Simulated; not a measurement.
Here is an unrelaxed guess for Sc2Al.

```
Sc Al
1.0
     0.00000    2.22621    5.94920
     1.98307    0.00000    5.94920
     1.98307    2.22621    0.00000
Sc Al
2 1
Direct
  0.33333 0.33333 0.66667
  0.66667 0.66667 0.33333
  0.00000 0.00000 0.00000
```

All numbers below come from DFT PBE, scalar-relativistic, plane waves, PAW. Plane waves to 420 eV, a k mesh through Γ of 6×6×6 on the computed 3-atom cell and Gaussian smearing (0.10 eV); no spin polarisation.

Formation energies are uncorrected and refer to the elements' standard structures at the same level.

Problem. Estimate its pressure, forces and energy as it stands.

Solution. The pressure is 19.4 GPa (the mean over three directions, positive in compression), the largest force is 1.36 eV/Å, and the energy is −0.02 eV/atom against the elements. The shortest distance is 2.80 Å.

Problem. Is it a good guess?

Solution. A rough one: relaxing gains about 0.29 eV/atom (the start's value is from the coarse mesh, so the gain is rough) in 11 ionic steps and ends at −0.31 eV/atom on the finer mesh. The symmetry goes from Fmmm (No. 69) to I4/mmm (No. 139). The volume per atom grows by 21.7 %, from 17.5 to 21.3 Å³. The shortest distance goes from 2.80 Å (Sc–Al and Sc–Sc) to 2.98 Å (Sc–Al). Conventional cell: a = 3.168 Å, c = 12.741 Å. Around Sc lie 4 Al at 2.98 Å and 8 Sc at 3.17–3.31 Å; around Al lie 8 Sc at 2.98 Å and 4 Al at 3.17 Å.

The last run used a 20×20×20 mesh for its 3-atom cell and Gaussian smearing of 0.10 eV. The relaxation can't lower the symmetry of the start, and the grade says only how near the guess is to its own end. A later test with randomly moved atoms came back to the same energy, though modes that don't fit the test's cell weren't probed.

Wall-clock times with 3 atoms in the input, where recorded: PBE single point (2 runs), 0.68 to 4.5 s each; PBE cell relaxation (2 runs), 4.8 to 60 s each. They ran on one thread of AMD EPYC 9R45 (Zen 5). Launch command: `dft run input.yaml --threads 1 --pin off --max-ram 2560MiB --backend cpu --events-out ev --progress --plain --runs-dir out`. The times give a sense of scale, and aren't a controlled comparison. The hosts were shared, so the times are rough. The program was a development build.
